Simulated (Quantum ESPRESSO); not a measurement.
# GePd (Pm-3m) in Quantum ESPRESSO: further runs, part 2 of 3

Quantum ESPRESSO 7.5.

**3. Phonons, PBE, target pressure 5 GPa, at which the enthalpy is minimised**

Contents of pw.in:

```
&CONTROL
  calculation = 'scf'
  prefix = 'pwscf'
  outdir = './tmp'
  pseudo_dir = './pseudo'
  tprnfor = .true.
  tstress = .true.
  disk_io = 'low'
/
&SYSTEM
  ibrav = 0
  nat = 2
  ntyp = 2
  ecutwfc = 82
  nbnd = 24
  occupations = 'smearing'
  smearing = 'mv'
  degauss = 0.01469973
/
&ELECTRONS
  conv_thr = 4d-10
  electron_maxstep = 120
  mixing_beta = 0.5
/
ATOMIC_SPECIES
Ge    72.6300 Ge.upf
Pd   106.4200 Pd.upf
CELL_PARAMETERS angstrom
   3.1716700000    0.0000000000    0.0000000000
   0.0000000000    3.1716700000    0.0000000000
   0.0000000000    0.0000000000    3.1716700000
ATOMIC_POSITIONS angstrom
Ge     0.0000000000    0.0000000000    0.0000000000
Pd     1.5858350000    1.5858350000    1.5858350000
K_POINTS automatic
7 7 7 0 0 0
```

Contents of relax.in:

```
&CONTROL
  calculation = 'vc-relax'
  prefix = 'pwscf'
  outdir = './tmp'
  pseudo_dir = './pseudo'
  tprnfor = .true.
  tstress = .true.
  disk_io = 'low'
  nstep = 40
  forc_conv_thr = 0.0001
  etot_conv_thr = 1d-06
/
&SYSTEM
  ibrav = 0
  nat = 2
  ntyp = 2
  ecutwfc = 82
  nbnd = 24
  occupations = 'smearing'
  smearing = 'mv'
  degauss = 0.01469973
/
&ELECTRONS
  conv_thr = 4d-10
  electron_maxstep = 120
  mixing_beta = 0.5
/
&IONS
  ion_dynamics = 'bfgs'
/
&CELL
  cell_dynamics = 'bfgs'
  press = 50
  press_conv_thr = 0.2
/
ATOMIC_SPECIES
Ge    72.6300 Ge.upf
Pd   106.4200 Pd.upf
CELL_PARAMETERS angstrom
   3.1716700000    0.0000000000    0.0000000000
   0.0000000000    3.1716700000    0.0000000000
   0.0000000000    0.0000000000    3.1716700000
ATOMIC_POSITIONS angstrom
Ge     0.0000000000    0.0000000000    0.0000000000
Pd     1.5858350000    1.5858350000    1.5858350000
K_POINTS automatic
7 7 7 0 0 0
```

Contents of scf2.in:

```
&CONTROL
  calculation = 'scf'
  prefix = 'pwscf'
  outdir = './tmp'
  pseudo_dir = './pseudo'
  tprnfor = .true.
  tstress = .true.
  disk_io = 'low'
/
&SYSTEM
  ibrav = 0
  nat = 2
  ntyp = 2
  ecutwfc = 82
  nbnd = 24
  occupations = 'smearing'
  smearing = 'mv'
  degauss = 0.01469973
/
&ELECTRONS
  conv_thr = 1d-13
  electron_maxstep = 120
  mixing_beta = 0.5
  startingpot = 'file'
  startingwfc = 'file'
/
ATOMIC_SPECIES
Ge    72.6300 Ge.upf
Pd   106.4200 Pd.upf
CELL_PARAMETERS angstrom
   3.1375500942    0.0000000000    0.0000000000
   0.0000000000    3.1375500942    0.0000000000
   0.0000000000    0.0000000000    3.1375500942
ATOMIC_POSITIONS angstrom
Ge     0.0000000000    0.0000000000    0.0000000000
Pd     1.5687750471    1.5687750471    1.5687750471
K_POINTS automatic
7 7 7 0 0 0
```

Contents of ph.in:

```
phonons of GePd
&INPUTPH
  prefix = 'pwscf'
  outdir = './tmp'
  tr2_ph = 1d-18
  fildyn = 'dyn'
  niter_ph = 90
  alpha_mix(1) = 0.4
/
0.0000000000 0.0000000000 0.0000000000
```

Contents of dynmat.in:

```
&INPUT
  fildyn = 'dyn'
  asr = 'crystal'
  filout = 'dynmat.disp'
  fileig = 'dynmat.eig'
/
```

Potentials or basis: unnamed-code NC SR PBE.

On the command line:

```sh
$ OMP_NUM_THREADS=1 pw.x -in pw.in > pw.out
$ OMP_NUM_THREADS=1 pw.x -in relax.in > relax.out
$ OMP_NUM_THREADS=1 pw.x -in scf2.in > scf2.out
$ OMP_NUM_THREADS=1 ph.x -in ph.in > ph.out
$ OMP_NUM_THREADS=1 dynmat.x -in dynmat.in > dynmat.out
```

pw.out:

```text
[... set-up lines left out ...]
     Self-consistent Calculation

     iteration #  1     ecut=    82.00 Ry     beta= 0.50
     Davidson diagonalization with overlap
     ethr =  1.00E-02,  avg # of iterations =  4.5

     total energy              =    -449.16147804 Ry
     estimated scf accuracy    <       0.84398298 Ry

     iteration #  2     ecut=    82.00 Ry     beta= 0.50
     Davidson diagonalization with overlap
     ethr =  2.64E-03,  avg # of iterations =  2.0

     total energy              =    -449.44707968 Ry
     estimated scf accuracy    <       1.01958238 Ry

     iteration #  3     ecut=    82.00 Ry     beta= 0.50
     Davidson diagonalization with overlap
     ethr =  2.64E-03,  avg # of iterations =  1.9

     total energy              =    -449.56801110 Ry
     estimated scf accuracy    <       0.01856335 Ry

     iteration #  4     ecut=    82.00 Ry     beta= 0.50
     Davidson diagonalization with overlap
     ethr =  5.80E-05,  avg # of iterations =  3.0

     total energy              =    -449.57335340 Ry
     estimated scf accuracy    <       0.00601486 Ry

     iteration #  5     ecut=    82.00 Ry     beta= 0.50
     Davidson diagonalization with overlap
     ethr =  1.88E-05,  avg # of iterations =  1.9
[... 22 lines left out ...]
     total energy              =    -449.57453604 Ry
     estimated scf accuracy    <       0.00000002 Ry

     iteration #  9     ecut=    82.00 Ry     beta= 0.50
     Davidson diagonalization with overlap
     ethr =  7.10E-11,  avg # of iterations =  3.5

     total energy              =    -449.57453604 Ry
     estimated scf accuracy    <       0.00000003 Ry

     iteration # 10     ecut=    82.00 Ry     beta= 0.50
     Davidson diagonalization with overlap
     ethr =  7.10E-11,  avg # of iterations =  1.9

     total energy              =    -449.57453605 Ry
     estimated scf accuracy    <          2.8E-09 Ry

     iteration # 11     ecut=    82.00 Ry     beta= 0.50
     Davidson diagonalization with overlap
     ethr =  8.76E-12,  avg # of iterations =  1.3

     End of self-consistent calculation

          k = 0.0000 0.0000 0.0000 (  2721 PWs)   bands (ev):

   -67.6789 -33.4122 -33.4122 -33.4122  -7.9086  -7.9086  -7.8559  -7.8559
    -7.8559   4.8960  12.7007  12.7007  14.6102  14.6102  14.6102  19.2235
    19.2235  19.2235  23.2689  26.2947  26.2947  34.9816  34.9816  36.2234

          k = 0.0000 0.0000 0.1429 (  2689 PWs)   bands (ev):

   -67.6785 -33.4209 -33.4115 -33.4115  -7.9078  -7.8983  -7.8585  -7.8585
    -7.8554   5.1980  12.6762  12.7598  14.3186  14.3186  14.6233  17.5508
    19.8305  19.8305  24.1992  26.0491  27.9004  33.0170  33.0170  34.2411

          k = 0.0000 0.0000 0.2857 (  2709 PWs)   bands (ev):

   -67.6774 -33.4406 -33.4099 -33.4099  -7.9060  -7.8754  -7.8645  -7.8645
    -7.8542   6.0623  11.9946  12.8978  13.7988  13.7988  14.6529  15.9624
    21.2791  21.2791  24.8266  25.4892  29.8422  29.8422  30.4425  32.8318

          k = 0.0000 0.0000 0.4286 (  2726 PWs)   bands (ev):

   -67.6766 -33.4563 -33.4087 -33.4087  -7.9046  -7.8692  -7.8692  -7.8570
    -7.8533   7.2308  10.4521  13.0141  13.4614  13.4614  14.6768  15.7974
    22.9163  22.9163  25.0375  25.3458  27.3662  27.3662  28.6062  32.8473

          k = 0.0000 0.1429 0.1429 (  2710 PWs)   bands (ev):

   -67.6780 -33.4204 -33.4200 -33.4108  -7.9024  -7.8928  -7.8616  -7.8590
    -7.8574   5.4898  12.7439  12.7738  13.9874  14.2428  14.4858  17.9842
    18.1932  20.3392  25.0705  27.4260  28.1357  30.2110  32.5380  33.6062
[... 69 lines left out ...]
   -67.6745 -33.4357 -33.4351 -33.4351  -7.8779  -7.8752  -7.8752  -7.8559
    -7.8559   7.8576  12.3809  12.3809  14.0176  14.0965  14.0965  16.5875
    18.5079  18.5079  23.7641  25.5276  25.5276  31.8240  32.8984  32.8984

          k = 0.2857 0.2857 0.4286 (  2706 PWs)   bands (ev):

   -67.6737 -33.4506 -33.4340 -33.4337  -7.8844  -7.8803  -7.8754  -7.8554
    -7.8373   8.5663  11.8578  12.0872  14.1308  14.2876  15.0326  16.0350
    17.2666  20.0997  22.5911  23.1629  25.7725  30.3730  33.5465  35.4384

          k = 0.2857 0.4286 0.4286 (  2689 PWs)   bands (ev):

   -67.6729 -33.4491 -33.4490 -33.4324  -7.8890  -7.8812  -7.8810  -7.8460
    -7.8273   9.1695  11.7474  11.8086  14.2835  14.7487  15.0985  16.1621
    17.2006  19.9911  20.8244  23.8120  24.1754  28.0465  35.3436  38.4342

          k = 0.4286 0.4286 0.4286 (  2695 PWs)   bands (ev):

   -67.6720 -33.4477 -33.4476 -33.4476  -7.8874  -7.8862  -7.8862  -7.8269
    -7.8269  10.1411  11.4162  11.4162  13.2336  15.1736  15.1736  17.5672
    19.1635  19.1635  21.5125  21.5125  21.8175  25.4782  39.8447  39.8447

     the Fermi energy is    17.1456 ev

!    total energy              =    -449.57453605 Ry
     estimated scf accuracy    <          7.6E-11 Ry
     smearing contrib. (-TS)   =      -0.00101670 Ry
     internal energy E=F+TS    =    -449.57351935 Ry

     The total energy is F=E-TS. E is the sum of the following terms:
     one-electron contribution =    -146.91951442 Ry
     hartree contribution      =      96.99662870 Ry
     xc contribution           =     -86.05374883 Ry
     ewald contribution        =    -313.59688480 Ry

     convergence has been achieved in  11 iterations

     Forces acting on atoms (cartesian axes, Ry/au):

     atom    1 type  1   force =     0.00000000    0.00000000    0.00000000
     atom    2 type  2   force =     0.00000000    0.00000000    0.00000000

     Total force =     0.000000     Total SCF correction =     0.000000

     Computing stress (Cartesian axis) and pressure

          total   stress  (Ry/bohr**3)                   (kbar)     P=        6.08
   0.00004132   0.00000000   0.00000000            6.08        0.00        0.00
   0.00000000   0.00004132   0.00000000            0.00        6.08        0.00
   0.00000000   0.00000000   0.00004132            0.00        0.00        6.08

=------------------------------------------------------------------------------=
   JOB DONE.
=------------------------------------------------------------------------------=
```

scf2.out:

```text
[... set-up lines left out ...]
     Self-consistent Calculation

     iteration #  1     ecut=    82.00 Ry     beta= 0.50
     Davidson diagonalization with overlap
     ethr =  1.00E-05,  avg # of iterations =  1.0

[... 164 lines left out ...]
     Computing stress (Cartesian axis) and pressure

          total   stress  (Ry/bohr**3)                   (kbar)     P=       49.87
   0.00033900   0.00000000   0.00000000           49.87        0.00        0.00
   0.00000000   0.00033900   0.00000000            0.00       49.87        0.00
   0.00000000   0.00000000   0.00033900            0.00        0.00       49.87

=------------------------------------------------------------------------------=
   JOB DONE.
=------------------------------------------------------------------------------=
```

Wall time 7.2 min (1 thread of Arm Neoverse V1, shared host); peak memory 0.08 GiB.

Results:

```
Free energy                            : -6116.7558 eV
Relaxed volume                         : 15.44 Å³/atom
Relaxed cell                           : a = 3.138 Å, b = 3.138 Å, c = 3.138 Å, α = 90.00°, β = 90.00°, γ = 90.00°
Space group after relaxing (to 0.05 Å) : Pm-3m (No. 221)
Pressure after relaxing                : 5.0 GPa
Band gap on the k mesh                 : none (metal or under the smearing width)
Highest phonon frequency at Γ          : 116 cm⁻¹
```

The path:
```
step  energy change (eV)  largest force (eV/Å)  pressure (GPa)  volume (Å³)
   1              0.0000                0.0000            0.61        31.91
   2              0.0091                0.0000            3.56        31.20
   3              0.0181                0.0000            5.12        30.86
   4              0.0173                0.0000            5.00        30.89
```

Final structure:
```
Ge Pd
1.0
     3.13755    0.00000    0.00000
     0.00000    3.13755    0.00000
     0.00000    0.00000    3.13755
Ge Pd
1 1
Direct
  0.00000 0.00000 0.00000
  0.50000 0.50000 0.50000
```

Levels at points of the mesh, in eV from the Fermi level:
```tsv
k point	band 14	band 15	band 16	band 17	band 18	band 19
(0.00, 0.00, 0.00)	-2.64	-2.64	2.09	2.09	2.09	6.49
```

Phonon frequencies in cm⁻¹ (negative: imaginary):
```
              q point        frequencies
(0.000, 0.000, 0.000)  4 4 4 116 116 116
```

Optical modes at Γ, degenerate ones joined:
```
cm⁻¹  components  symmetry  active in
 116           3       T1u         IR
```

Caveat: the mesh is thin for the phonons of a metal; the cell is more than 3 GPa from zero pressure, which shifts response properties.

[end of part 2 of 3]
